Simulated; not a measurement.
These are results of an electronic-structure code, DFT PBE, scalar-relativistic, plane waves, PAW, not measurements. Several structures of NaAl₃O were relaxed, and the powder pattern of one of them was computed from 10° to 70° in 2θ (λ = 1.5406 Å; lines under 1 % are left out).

Cu Kα1 powder pattern (kinematic, no thermal factors).
| 2θ (°) | relative intensity |
| --- | --- |
| 19.99 | 19 |
| 28.41 | 7 |
| 34.99 | 100 |
| 40.62 | 91 |
| 45.67 | 6 |
| 50.31 | 2 |
| 58.80 | 56 |
| 62.75 | 2 |

Question: Which structure gives it?
A.

```
Na Al O
1.0
     3.01262   -4.52076    0.00000
     3.01262    4.52076    0.00000
     0.00000    0.00000    3.51476
Na Al O
1 3 1
Direct
  0.50000 0.50000 0.50000
  0.00000 0.00000 0.50000
  0.50000 0.00000 0.00000
  0.00000 0.50000 0.00000
  0.00000 0.00000 0.00000
```

B.

```
Na Al O
1.0
     3.79136    2.18894    1.87598
    -3.79136    2.18894    1.87598
     0.00000   -4.37789    1.87598
Na Al O
1 3 1
Direct
  0.97576 0.97576 0.97576
  0.59917 0.19976 0.59917
  0.59917 0.59917 0.19976
  0.19976 0.59917 0.59917
  0.36014 0.36014 0.36014
```

C.

```
Na Al O
1.0
     4.43845    0.00000    0.00000
     0.00000    4.43845    0.00000
     0.00000    0.00000    4.43845
Na Al O
1 3 1
Direct
  0.00000 0.00000 0.00000
  0.00000 0.50000 0.50000
  0.50000 0.00000 0.50000
  0.50000 0.50000 0.00000
  0.50000 0.50000 0.50000
```

Answer: C. Its strongest line, at 2θ = 34.99°, has d = λ/(2 sin θ) = 2.563 Å and is the (1 1 1) reflection of the conventional Pm-3m cell with a = 4.438 Å. The others have their strongest lines at 35.8° (A); 31.5° (B).

The cells needn't be stable.
